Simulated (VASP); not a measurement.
# Li2O (Fm-3m) in VASP: relaxation of the atoms with LDA

Aim: the relaxation of the atoms of Li2O with LDA.

Program: VASP 6.6.1. These are calculated values, not measurements. Logs are shortened: lines on timing, memory, paths and dates and some standing lists are left out, and cuts for length are marked.

## Step 1: The cell of the first run

It takes space group Fm-3m (No. 225, cubic). The conventional cell has a = 4.494 Å, b = 4.494 Å, c = 4.494 Å, α = 90.00°, β = 90.00°, γ = 90.00°. Within 2.6 Å of Li (site symmetry -43m) lie 4 O at 1.95 Å and 6 Li at 2.25 Å. Within 2.6 Å of O (site symmetry m-3m) lie 8 Li at 1.95 Å.

## Step 2: Relaxation of the atoms, LDA

File INCAR:

```
ALGO     = Normal         # electronic algorithm
EDIFF    = 1E-6           # SCF threshold, eV
EDIFFG   = -0.01          # ionic threshold
ENCUT    = 520            # plane-wave cutoff, eV
IBRION   = 2              # ionic algorithm
ISIF     = 2              # what is computed and relaxed
ISMEAR   = -1             # smearing method
LASPH    = T              # aspherical terms in the spheres
LCHARG   = F              # write CHGCAR
LREAL    = Auto         
LWAVE    = F              # write WAVECAR
NELM     = 60             # most SCF steps
NSW      = 80             # ionic steps
PREC     = Accurate       # precision mode
SIGMA    = 0.01           # smearing width, eV
```

File KPOINTS:

```
k-points
0
Gamma
  1 1 1
```

File POSCAR:

```
Li2O
1.0
   -4.4939078773      4.4939078773      4.4939078773
    4.4939078773     -4.4939078773      4.4939078773
    4.4939078773      4.4939078773     -4.4939078773
Li O
32 16
Direct
    0.0000000000      0.0000000000      0.2500000000
    0.0000000000      0.2500000000      0.0000000000
    0.0000000000      0.5000000000      0.7500000000
    0.0000000000      0.7500000000      0.5000000000
    0.2500000000      0.0000000000      0.0000000000
    0.2500000000      0.2500000000      0.7500000000
    0.2500000000      0.5000000000      0.5000000000
    0.2500000000      0.7500000000      0.2500000000
    0.5000000000      0.0000000000      0.7500000000
    0.5000000000      0.2500000000      0.5000000000
    0.5000000000      0.5000000000      0.2500000000
    0.5000000000      0.7500000000      0.0000000000
    0.7500000000      0.0000000000      0.5000000000
    0.7500000000      0.2500000000      0.2500000000
    0.7500000000      0.5000000000      0.0000000000
    0.7500000000      0.7500000000      0.7500000000
    0.0000000000      0.0000000000      0.7500000000
    0.0000000000      0.2500000000      0.5000000000
    0.0000000000      0.5000000000      0.2500000000
    0.0000000000      0.7500000000      0.0000000000
    0.2500000000      0.0000000000      0.5000000000
    0.2500000000      0.2500000000      0.2500000000
    0.2500000000      0.5000000000      0.0000000000
    0.2500000000      0.7500000000      0.7500000000
    0.5000000000      0.0000000000      0.2500000000
    0.5000000000      0.2500000000      0.0000000000
    0.5000000000      0.5000000000      0.7500000000
    0.5000000000      0.7500000000      0.5000000000
    0.7500000000      0.0000000000      0.0000000000
    0.7500000000      0.2500000000      0.7500000000
    0.7500000000      0.5000000000      0.5000000000
    0.7500000000      0.7500000000      0.2500000000
    0.0000000000      0.0000000000      0.0000000000
    0.0000000000      0.2500000000      0.7500000000
    0.0000000000      0.5000000000      0.5000000000
    0.0000000000      0.7500000000      0.2500000000
    0.2500000000      0.0000000000      0.7500000000
    0.2500000000      0.2500000000      0.5000000000
    0.2500000000      0.5000000000      0.2500000000
    0.2500000000      0.7500000000      0.0000000000
    0.5000000000      0.0000000000      0.5000000000
    0.5000000000      0.2500000000      0.2500000000
    0.5000000000      0.5000000000      0.0000000000
    0.5000000000      0.7500000000      0.7500000000
    0.7500000000      0.0000000000      0.2500000000
    0.7500000000      0.2500000000      0.0000000000
    0.7500000000      0.5000000000      0.7500000000
    0.7500000000      0.7500000000      0.5000000000
```

Potentials or basis: VASP PAW LDA potentials, release 64 (Li_sv, O).

On the command line:

```
cat potpaw_LDA.64/Li_sv/POTCAR potpaw_LDA.64/O/POTCAR > POTCAR
mpirun -np 1 vasp_gam > vasp.out
```

OUTCAR:

```text
EDIFF = 1E-6
   EDIFFG = -0.01
   ENCUT = 520
   IBRION = 2
   ISIF = 2
   ISMEAR = -1
   LASPH = T
   LREAL = Auto
   NELM = 60
   NSW = 80
   PREC = Accurate

 ion  position               nearest neighbor table
   1  0.000  0.000  0.250-  33 1.95  36 1.95  38 1.95  45 1.95  29 2.25  32 2.25  18 2.25  20 2.25
                            21 2.25  22 2.25
   2  0.000  0.250  0.000-  33 1.95  34 1.95  39 1.95  46 1.95  29 2.25  30 2.25  17 2.25  19 2.25
                            22 2.25  23 2.25
   3  0.000  0.500  0.750-  34 1.95  35 1.95  40 1.95  47 1.95  30 2.25  31 2.25  18 2.25  20 2.25
                            23 2.25  24 2.25
   4  0.000  0.750  0.500-  35 1.95  36 1.95  37 1.95  48 1.95  31 2.25  32 2.25  17 2.25  19 2.25
                            21 2.25  24 2.25
   5  0.250  0.000  0.000-  33 1.95  37 1.95  40 1.95  42 1.95  25 2.25  26 2.25  17 2.25  20 2.25
                            22 2.25  24 2.25
   6  0.250  0.250  0.750-  34 1.95  37 1.95  38 1.95  43 1.95  26 2.25  27 2.25  17 2.25  18 2.25
                            21 2.25  23 2.25
   7  0.250  0.500  0.500-  35 1.95  38 1.95  39 1.95  44 1.95  27 2.25  28 2.25  18 2.25  19 2.25
                            22 2.25  24 2.25
   8  0.250  0.750  0.250-  36 1.95  39 1.95  40 1.95  41 1.95  25 2.25  28 2.25  19 2.25  20 2.25
                            21 2.25  23 2.25
   9  0.500  0.000  0.750-  37 1.95  41 1.95  44 1.95  46 1.95  29 2.25  30 2.25  21 2.25  24 2.25
[... 75 lines left out ...]
  47  0.750  0.500  0.750-   3 1.95  10 1.95  15 1.95  16 1.95  20 1.95  27 1.95  30 1.95  31 1.95

  48  0.750  0.750  0.500-   4 1.95  11 1.95  13 1.95  16 1.95  17 1.95  28 1.95  31 1.95  32 1.95

  LATTYP: Found a body centered cubic cell.
 ALAT       =     8.9878157546

  Lattice vectors:

 A1 = (  -4.4939078773,   4.4939078773,   4.4939078773)
 A2 = (   4.4939078773,  -4.4939078773,   4.4939078773)
 A3 = (   4.4939078773,   4.4939078773,  -4.4939078773)

Analysis of symmetry for initial positions (statically):
=====================================================================
 Subroutine PRICEL returns following result:

  LATTYP: Found a face centered cubic cell.
 ALAT       =     4.4939078773

  Lattice vectors:

 A1 = (   2.2469539386,  -2.2469539386,   0.0000000000)
 A2 = (   0.0000000000,  -2.2469539386,  -2.2469539386)
 A3 = (   2.2469539386,   0.0000000000,  -2.2469539386)

  16 primitive cells build up your supercell.

 Routine SETGRP: Setting up the symmetry group for a
 body centered cubic supercell.

 Subroutine GETGRP returns: Found 48 space group operations
 (whereof 48 operations were pure point group operations)
 out of a pool of 48 trial point group operations.

The static configuration has the point symmetry O_h .

Analysis of symmetry for dynamics (positions and initial velocities):
=====================================================================
 Subroutine PRICEL returns following result:

  LATTYP: Found a face centered cubic cell.
 ALAT       =     4.4939078773

  Lattice vectors:

 A1 = (   2.2469539386,  -2.2469539386,   0.0000000000)
 A2 = (   0.0000000000,  -2.2469539386,  -2.2469539386)
 A3 = (   2.2469539386,   0.0000000000,  -2.2469539386)

  16 primitive cells build up your supercell.

 Routine SETGRP: Setting up the symmetry group for a
 body centered cubic supercell.

 Subroutine GETGRP returns: Found 48 space group operations
 (whereof 48 operations were pure point group operations)
 out of a pool of 48 trial point group operations.

The dynamic configuration has the point symmetry O_h .

 Subroutine INISYM returns: Found 48 space group operations
 (whereof 48 operations are pure point group operations),
 and found    16 'primitive' translations

----------------------------------------------------------------------------------------

                                     Primitive cell

  volume of cell :      22.6889

  direct lattice vectors                    reciprocal lattice vectors
     2.246953939 -2.246953939  0.000000000     0.222523476 -0.222523476  0.222523476
     0.000000000 -2.246953939 -2.246953939    -0.222523476 -0.222523476 -0.222523476
     2.246953939  0.000000000 -2.246953939     0.222523476  0.222523476 -0.222523476

  length of vectors
     3.177672734  3.177672734  3.177672734     0.385421966  0.385421966  0.385421966

  position of ions in fractional coordinates (direct lattice)
     0.750000000  0.750000000  0.750000000
     0.250000000  0.250000000  0.250000000
     0.000000000  0.000000000  0.000000000

  ion indices of the primitive-cell ions
   primitive index   ion index
                 1           1
                 2          29
                 3          33

----------------------------------------------------------------------------------------

 KPOINTS: k-points

Automatic generation of k-mesh.
 Grid dimensions read from file:
 generate k-points for:    1    1    1

 Generating k-lattice:

  Cartesian coordinates                     Fractional coordinates (reciprocal lattice)
     0.000000000  0.111261738  0.111261738     1.000000000  0.000000000  0.000000000
     0.111261738  0.000000000  0.111261738     0.000000000  1.000000000  0.000000000
     0.111261738  0.111261738  0.000000000     0.000000000  0.000000000  1.000000000

  Length of vectors
     0.157347859  0.157347859  0.157347859

  Shift w.r.t. Gamma in fractional coordinates (k-lattice)
     0.000000000  0.000000000  0.000000000

 Subroutine IBZKPT returns following result:
 ===========================================

 Found      1 irreducible k-points:

 Following reciprocal coordinates:
            Coordinates               Weight
  0.000000  0.000000  0.000000      1.000000
   k-points           NKPTS =      1   k-points in BZ     NKDIM =      1   number of bands    NBANDS=    121
   number of dos      NEDOS =    301   number of ions     NIONS =     48
   total plane-waves  NPLWV = 216000
   dimension x,y,z NGX =    60 NGY =   60 NGZ =   60
   dimension x,y,z NGXF=   120 NGYF=  120 NGZF=  120
   ions per type =              32  16
   NGX,Y,Z   is equivalent  to a cutoff of  12.81, 12.81, 12.81 a.u.
   NGXF,Y,Z  is equivalent  to a cutoff of  25.63, 25.63, 25.63 a.u.
 SYSTEM =  unknown system
   PREC   = accura    normal or accurate (medium, high low for compatibility)
   ISTART =      0    job   : 0-new  1-cont  2-samecut
   ICHARG =      2    charge: 1-file 2-atom 10-const
   ISPIN  =      1    spin polarized calculation?
   LNONCOLLINEAR =      F non collinear calculations
   LSORBIT =      F    spin-orbit coupling
   LASPH  =      T    aspherical Exc in radial PAW
   ENCUT  =  520.0 eV  38.22 Ry    6.18 a.u.  14.47 14.47 14.47*2*pi/ulx,y,z
   NELM   =     60;   NELMIN=  2; NELMDL= -5     # of ELM steps
   EDIFF  = 0.1E-05   stopping-criterion for ELM
   LREAL  =      T    real-space projection
   EDIFFG = -.1E-01   stopping-criterion for IOM
   NSW    =     80    number of steps for IOM
   IBRION =      2    ionic relax: 0-MD 1-quasi-New 2-CG
   NFREE  =      1    steps in history (QN), initial steepest desc. (CG)
   ISIF   =      2    stress and relaxation
   ISYM   =      2    0-nonsym 1-usesym 2-fastsym
   POTIM  = 0.5000    time-step for ionic-motion
   TEBEG  =    0.0;   TEEND  =   0.0 temperature during run
   PSTRESS=    0.0 pullay stress
   NELECT =     192.0000    total number of electrons
   NUPDOWN=      -1.0000    fix difference up-down
   EMIN   =  10.00;   EMAX   =-10.00  energy-range for DOS
   EFERMI =   0.00;   METHOD = LEGACY
   ISMEAR =    -1;   SIGMA  =   0.01  broadening in eV -4-tet -1-fermi 0-gaus
   EFERMI_NEDOS =   21; number of points for ismear=-14 and -15
   IALGO  =     38    algorithm
   IMIX   =      4    mixing-type and parameters
     AMIX     =   0.40;   BMIX     =  1.00
     AMIX_MAG =   1.60;   BMIX_MAG =  1.00
  volume/ion in A,a.u.               =       7.56        51.04
  Fermi-wavevector in a.u.,A,eV,Ry     =   1.323928  2.501861 23.848097  1.752786
  Thomas-Fermi vector in A             =   2.453500
   LORBIT       =      0    0 simple, 1 ext, 2 COOP (PROOUT), +10 PAW based schemes
   GGA     = CA    functional components
   LHFCALC =     F    Hartree Fock is set to
   AEXX    =    0.0000 exact exchange contribution
   IVDW    =     0    specifies the selected vdW correction
   LEPSILON=     F    determine dielectric tensor
   LRPA    =     F    only Hartree local field effects (RPA)
 conjugate gradient relaxation of ions
 non-spin polarized calculation
  energy-cutoff  :      520.00
  volume of cell :      363.02
 maximum number of plane-waves:      4931
 NGX is ok and might be reduce to    60
   NGX = 29   NGY = 29   NGZ = 29

 number of electron     192.0000182 magnetization

 Free energy of the ion-electron system (eV)
  ---------------------------------------------------
  ext. energy  EPLUGINS =         0.00000000
  ---------------------------------------------------
  free energy    TOTEN  =      -251.41141271 eV

  energy without entropy =     -251.41141271  energy(sigma->0) =     -251.41141271

 E-fermi :   1.9623     XC(G=0): -10.5968

 val. band max:        1.6546206981   @ k =   0.0000   0.0000   0.0000
 cond. band min:       6.5633899448   @ k =   0.0000   0.0000   0.0000
 fundamental gap:      4.9087692467
 Fermi energy:         1.9623242190

 k-point     1 :       0.0000    0.0000    0.0000
  band No.  band energies     occupation
      1     -40.1530      2.00000
      2     -39.9712      2.00000
      3     -39.9712      2.00000
      4     -39.9712      2.00000
      5     -39.9712      2.00000
      6     -39.9712      2.00000
[... 100 lines left out ...]
    107       9.8307      0.00000
    108       9.8307      0.00000
 [bands above 108 left out]

------------------------ aborting loop because EDIFF is reached ----------------------------------------

  FORCE on cell =-STRESS in cart. coord.  units (eV):
  Direction    XX          YY          ZZ          XY          YZ          ZX
  --------------------------------------------------------------------------------------
  -------------------------------------------------------------------------------------
  Total        0.5522361      0.5522361      0.5522361      0.0000000     -0.0000000      0.0000000
  in kB        2.4372659      2.4372659      2.4372659      0.0000000     -0.0000000      0.0000000
  external PRESSURE =       2.4372659 kB  Pullay stress =       0.0000000 kB

 VOLUME and BASIS-vectors are now :
 -----------------------------------------------------------------------------
  energy-cutoff  :      520.00
  volume of cell :      363.02
      direct lattice vectors                 reciprocal lattice vectors
    -4.493907877  4.493907877  4.493907877     0.000000000  0.111261738  0.111261738
     4.493907877 -4.493907877  4.493907877     0.111261738  0.000000000  0.111261738
     4.493907877  4.493907877 -4.493907877     0.111261738  0.111261738  0.000000000

 POSITION                                       TOTAL-FORCE (eV/Angst)
 -----------------------------------------------------------------------------------
      1.12348      1.12348     -1.12348        -0.000000     -0.000000     -0.000000
      1.12348     -1.12348      1.12348        -0.000000     -0.000000      0.000000
      5.61738      1.12348     -1.12348        -0.000000     -0.000000     -0.000000
      5.61738     -1.12348      1.12348        -0.000000     -0.000000      0.000000
     -1.12348      1.12348      1.12348        -0.000000     -0.000000     -0.000000
      3.37043      3.37043     -1.12348        -0.000000     -0.000000     -0.000000
[... 40 lines left out ...]
      2.24695      4.49391      2.24695        -0.000000      0.000000     -0.000000
      2.24695      2.24695      4.49391        -0.000000      0.000000     -0.000000
 -----------------------------------------------------------------------------------
    total drift:                               -0.000000      0.000000      0.000000

  FREE ENERGIE OF THE ION-ELECTRON SYSTEM (eV)
  ---------------------------------------------------
  free  energy   TOTEN  =      -251.4114127085 eV

  energy  without entropy=     -251.4114127085  energy(sigma->0) =     -251.41141271

 reached required accuracy - stopping structural energy minimisation
```

Wall time 53 s (1 thread of Intel Xeon Platinum 8488C (Sapphire Rapids), shared host); peak memory 0.34 GiB.

Results:

```yaml
Free_energy: -251.4114 eV
Band_gap_on_the_k_mesh: 4.91 eV
```

Final structure:
```
Li O
1.0
    -4.49391    4.49391    4.49391
     4.49391   -4.49391    4.49391
     4.49391    4.49391   -4.49391
Li O
32 16
Direct
  0.00000 0.00000 0.25000
  0.00000 0.25000 0.00000
  0.00000 0.50000 0.75000
  0.00000 0.75000 0.50000
  0.25000 0.00000 0.00000
  0.25000 0.25000 0.75000
  0.25000 0.50000 0.50000
  0.25000 0.75000 0.25000
  0.50000 0.00000 0.75000
  0.50000 0.25000 0.50000
  0.50000 0.50000 0.25000
  0.50000 0.75000 0.00000
  0.75000 0.00000 0.50000
  0.75000 0.25000 0.25000
  0.75000 0.50000 0.00000
  0.75000 0.75000 0.75000
  0.00000 0.00000 0.75000
  0.00000 0.25000 0.50000
  0.00000 0.50000 0.25000
  0.00000 0.75000 0.00000
  0.25000 0.00000 0.50000
  0.25000 0.25000 0.25000
  0.25000 0.50000 0.00000
  0.25000 0.75000 0.75000
  0.50000 0.00000 0.25000
  0.50000 0.25000 0.00000
  0.50000 0.50000 0.75000
  0.50000 0.75000 0.50000
  0.75000 0.00000 0.00000
  0.75000 0.25000 0.75000
  0.75000 0.50000 0.50000
  0.75000 0.75000 0.25000
  0.00000 0.00000 0.00000
  0.00000 0.25000 0.75000
  0.00000 0.50000 0.50000
  0.00000 0.75000 0.25000
  0.25000 0.00000 0.75000
  0.25000 0.25000 0.50000
  0.25000 0.50000 0.25000
  0.25000 0.75000 0.00000
  0.50000 0.00000 0.50000
  0.50000 0.25000 0.25000
  0.50000 0.50000 0.00000
  0.50000 0.75000 0.75000
  0.75000 0.00000 0.25000
  0.75000 0.25000 0.00000
  0.75000 0.50000 0.75000
  0.75000 0.75000 0.50000
```

Levels at points of the mesh, in eV from the valence-band top:
```
           k point  band 94  band 95  band 96  band 97  band 98  band 99
(0.00, 0.00, 0.00)     0.00     0.00     0.00     4.91     4.91     4.91
```

Caveat: the k points lie up to 0.99 Å⁻¹ apart, too coarse for converged energies, forces and pressures; the cutoff is under 1.25 times the usual one of these potentials, so pressure, stress and relaxed cells hold a basis-set (Pulay) error; the relaxation stopped at its first step, so nothing moved; an odd mesh through Γ misses points on the zone boundary, where band edges can lie.
